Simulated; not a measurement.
Structures of CsNi: which is lowest?

Plane-wave DFT with scalar-relativistic PAW potentials, cutoff 420 eV, Γ-centred meshes chosen by cell and gap, Gaussian smearing with energies taken to zero width. Every cell was relaxed (cell and atoms) in a run of its own, within the symmetry of its start. Functional: PBE.

Relaxed structures (starts from databases or built by putting these elements on another compound's sites):
A. P6_3/mmc, 4 atoms in the computed cell, a = 6.334 Å, c = 7.398 Å; sites (symmetry × multiplicity) Cs -6m2 × 2, Ni -6m2 × 2; start: built
B. P6_3/mmc, 4 atoms in the computed cell, a = 3.665 Å, c = 10.630 Å; sites (symmetry × multiplicity) Cs -3m. × 2, Ni -6m2 × 2; start: built

Task: Rank them by energy. Could pressure change the order?

Result:
| structure | group | E − E(lowest) (meV/atom) | V (Å³/atom) | gap on mesh (eV) |
| --- | --- | --- | --- | --- |
| B | P6_3/mmc | 0.0 | 30.92 | 0.00 |
| A | P6_3/mmc | 144 | 64.26 | 0.00 |

B is lowest, 144 meV/atom under A. The lowest is also the densest of these, so pressure wouldn't bring one of the others in at first order. Other structures may lie lower than all of these, and vibrations aren't counted.

Spin-orbit coupling is left out, which matters for the bands of heavy elements. Spin polarisation was left out, and a magnetic state may lie lower.

Of two timed runs behind this (PBE cell relaxation; inputs of 4 atoms), the shorter took 56 s of wall time and the longer 3.2 min, on one thread of Arm Neoverse V2. Launch command: `dft run input.yaml --threads 1 --pin off --max-ram 2560MiB --backend cpu --events-out ev --progress --plain --runs-dir out`. The hosts were shared with other jobs. The program was a development build.
